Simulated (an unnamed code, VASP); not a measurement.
## Two plane-wave programs on AlH3

INCAR

```
SYSTEM = AlH3
PREC     = Accurate       ! precision mode
ENCUT    = 520            ! plane-wave cutoff, eV
EDIFF    = 1E-6           ! SCF threshold, eV
ISMEAR   = 1              ! smearing method
SIGMA    = 0.0119         ! smearing width, eV
LREAL    = .False.        ! projectors in reciprocal space
LASPH    = .True.         ! aspherical terms in the spheres
NELM     = 100            ! most SCF steps
ALGO     = Normal         ! electronic algorithm
ISIF     = 2              ! what is computed and relaxed
LWAVE    = .False.        ! write WAVECAR
LCHARG   = .False.        ! write CHGCAR
GGA      = PE             ! functional
NBANDS   = 16             ! bands
```

KPOINTS

```
regular mesh
0
Gamma
  4 5 5
  0 0 0
```

The input POSCAR:

```
AlH3
1.0
    4.8497730000      0.1581870000     -0.2405730000
   -1.1186900000      3.8942620000     -0.5211000000
   -0.1574720000      0.2725010000      3.8826130000
Al H
2 6
Direct
    0.2180580000      0.5949040000      0.2682210000
    0.7057830000      0.6994680000      0.8145570000
    0.1773510000      0.2834320000      0.7486970000
    0.5504550000      0.1650020000      0.9813880000
    0.8578550000      0.2381730000      0.6549220000
    0.0840660000      0.0512720000      0.1107990000
    0.4223680000      0.1631520000      0.6014360000
    0.8288630000      0.0101460000      0.3282870000
```

Input for the unnamed code:

```yaml
crystal:
  lattice:
    - [4.849773, 0.158187, -0.240573]
    - [-1.11869, 3.894262, -0.5211]
    - [-0.157472, 0.272501, 3.882613]
  atoms:
    - { symbol: Al, position: [0.218058, 0.594904, 0.268221] }
    - { symbol: Al, position: [0.705783, 0.699468, 0.814557] }
    - { symbol: H, position: [0.177351, 0.283432, 0.748697] }
    - { symbol: H, position: [0.550455, 0.165002, 0.981388] }
    - { symbol: H, position: [0.857855, 0.238173, 0.654922] }
    - { symbol: H, position: [0.084066, 0.051272, 0.110799] }
    - { symbol: H, position: [0.422368, 0.163152, 0.601436] }
    - { symbol: H, position: [0.828863, 0.010146, 0.328287] }
kpoints:
  mp_grid: { grid: [4, 5, 5], shift: [0.0, 0.0, 0.0] }
magnetization:
  spin_polarized: false
scf:
  occupations: { method: cold, width: 0.0119 }
  lower_state_search: "off"
  max_iter: 200
hamiltonian:
  pseudopotentials: { kind: paw }
  xc: pbe
basis:
  ecutwfc: 420
  fft_grid_basis: typed
output:
  forces: true
  stress: true
  eigenvalues: true
  populations: true
  elf: true
  write_potential: true
  volumetric_format: npy
  dos:
    e_range: [-12, 8]
    de: 0.05
    projected: { site_lists: { Al: [Al], H: [H] } }
checkpoint:
  read: saved_state
```

The cell was built by a generator and needn't be a form met in nature.

Alike in both runs: task single point; functional PBE; k mesh 4 × 5 × 5; no spin polarisation.

|  | VASP | unnamed code |
| --- | --- | --- |
| version | VASP 6.6.1 | unnamed code |
| potentials or method | VASP PAW PBE potentials, release 64 (Al, H) | PAW plane waves |
| plane-wave cutoff (eV) | 520 | 420 |
| occupations | methfessel-paxton of order 1, width 0.0119 eV | cold, width 0.0119 eV |
| valence electrons in the cell | 12 | 12 |

The unnamed code gave:

```
rms of the force components (eV/Å) : 0.407
```

Question: Which values does VASP return?

Answer: rms of the force components (eV/Å): 0.408.

Atom by atom the forces differ by 0.003 eV/Å (rms over components).
